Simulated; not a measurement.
A trial cell of Zn₃S₂O, before relaxation:

```cif
data_structure
_symmetry_space_group_name_H-M 'P-3m1'
_symmetry_Int_Tables_number 164
_cell_length_a 3.6155
_cell_length_b 3.6155
_cell_length_c 8.8561
_cell_angle_alpha 90.000
_cell_angle_beta 90.000
_cell_angle_gamma 120.000
_cell_volume 100.26
loop_
_atom_site_label
_atom_site_type_symbol
_atom_site_symmetry_multiplicity
_atom_site_Wyckoff_symbol
_atom_site_fract_x
_atom_site_fract_y
_atom_site_fract_z
_atom_site_occupancy
Zn1 Zn 2 d 0.66667 0.33333 0.83333 1
Zn2 Zn 1 b 0.00000 0.00000 0.50000 1
S1 S 2 d 0.66667 0.33333 0.33333 1
O1 O 1 a 0.00000 0.00000 0.00000 1
```

These are results of DFT PBE, scalar-relativistic, plane waves, PAW, not measurements. Cutoff 420 eV, Gaussian smearing, Γ-centred meshes. Cell and atoms relax first on a coarse mesh and then on a finer one. In between, the cell is made exact in the group found at 0.06 Å. In metals the finer mesh still leaves noise of several meV/atom or more. The steps can't lower the symmetry of their start. No spin polarisation in the relaxation; trial moments died out in a coarse test.

A guess keeps its type if space group and coordination stay and the shape of the cell changes little (axis ratios within about 15 %, angles within 6°); the volume may change.

Question: Will the relaxed cell still be of the starting type?

Answer: It keeps its type. The symmetry stays P-3m1 (No. 164). The volume per atom shrinks by 14.3 %, from 16.7 to 14.3 Å³. The shortest distance goes from 2.56 Å (Zn–O and Zn–S) to 2.31 Å (Zn–O). The ratio c/a of the conventional cell changes by a factor of 0.99. Counting neighbours within 15 % of an atom's shortest distance, the start has O 6, S 6, Zn 6 and the end O 6, S 6, Zn 6.

Energies over the elements count from the elements' standard structures at the same level (O₂ as a molecule), with no fitted energy shifts.

Question: At what energy does it end?

Answer: −0.64 eV/atom.

The last run used a 12×12×6 mesh (in the run's order of axes) for its 6-atom cell and Gaussian smearing of 0.10 eV. The reference form of S is held partly by dispersion forces, which this level lacks. Symmetry constrained the relaxation, so the result can be a saddle point. Another cell of Zn3S2O relaxed alike, in I-4m2, lies 0.30 eV/atom lower, so this cell isn't the stable form at this level.

Wall times with 6 atoms in the input, where recorded: PBE single point (2 runs), 3.6 to 10 s each; PBE cell relaxation (3 runs), 22 s to 3.2 min each. They ran on one thread of Arm Neoverse V1. Launch command: `dft run input.yaml --threads 1 --pin off --max-ram 2560MiB --backend cpu --events-out ev --progress --plain --runs-dir out`. Each time covers all that its run computed. The hosts were shared, so the times are rough. The program was a development build.
